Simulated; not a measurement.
A relaxed cell of SiW7 is given with its symmetry left out. The cell was found from a proposed guess, not taken from experiment.

Theory: DFT PBE, scalar-relativistic, plane waves, PAW. Cutoff 420 eV, Γ-centred mesh, Gaussian smearing, no spin polarisation.

```xyz
8
Lattice="5.0257 0.0000 0.0000 0.0000 5.0257 0.0000 0.0000 0.0000 5.0257" Properties=species:S:1:pos:R:3 pbc="T T T"
Si    0.0000    0.0000    0.0000
W     2.5129    1.2490    0.0000
W     2.5129    3.7767    0.0000
W     3.7767    0.0000    2.5129
W     1.2490    0.0000    2.5129
W     0.0000    2.5129    3.7767
W     0.0000    2.5129    1.2490
W     2.5129    2.5129    2.5129
```

Formation energies are uncorrected and refer to the elements' standard structures at the same level.

Task: Find its symmetry and describe it.

Result: Pm-3 (No. 200). Conventional cell: a = 5.026 Å. Si has 12 W at 2.81 Å; W on a site of symmetry mm2 is surrounded by 2 W at 2.50–2.53 Å, 2 Si at 2.81 Å, 2 W at 2.81 Å and 8 W at 3.08 Å; W on a site of symmetry m-3 is surrounded by 12 W at 2.81 Å.

Task: How far does it lie from the elements in energy?

Result: +0.06 eV/atom. A positive value: parting into the elements would lower its energy.

Task: Is it a metal?

Result: Yes, bands cross the Fermi level on the 6×6×6 mesh.

The last run used a 6×6×6 mesh for its 8-atom cell and Gaussian smearing of 0.10 eV. Spin–orbit coupling, which can matter for W, is left out. A later test with randomly moved atoms came back to the same energy, though modes that don't fit the test's cell weren't probed. Another cell of the same search, in P4/mmm, lies 13 meV/atom lower, so this cell isn't the stable form at this level.

Timing: 3 of the runs behind this (PBE cell relaxation; inputs of 8 atoms) took 9 s to 1.9 min of wall time each, on one thread of Intel Xeon 6975P-C (Granite Rapids). Launch command: `dft run input.yaml --threads 1 --pin off --max-ram 2560MiB --backend cpu --events-out ev --progress --plain --runs-dir out`. The hosts were shared, so the times are rough. The program was a development build.
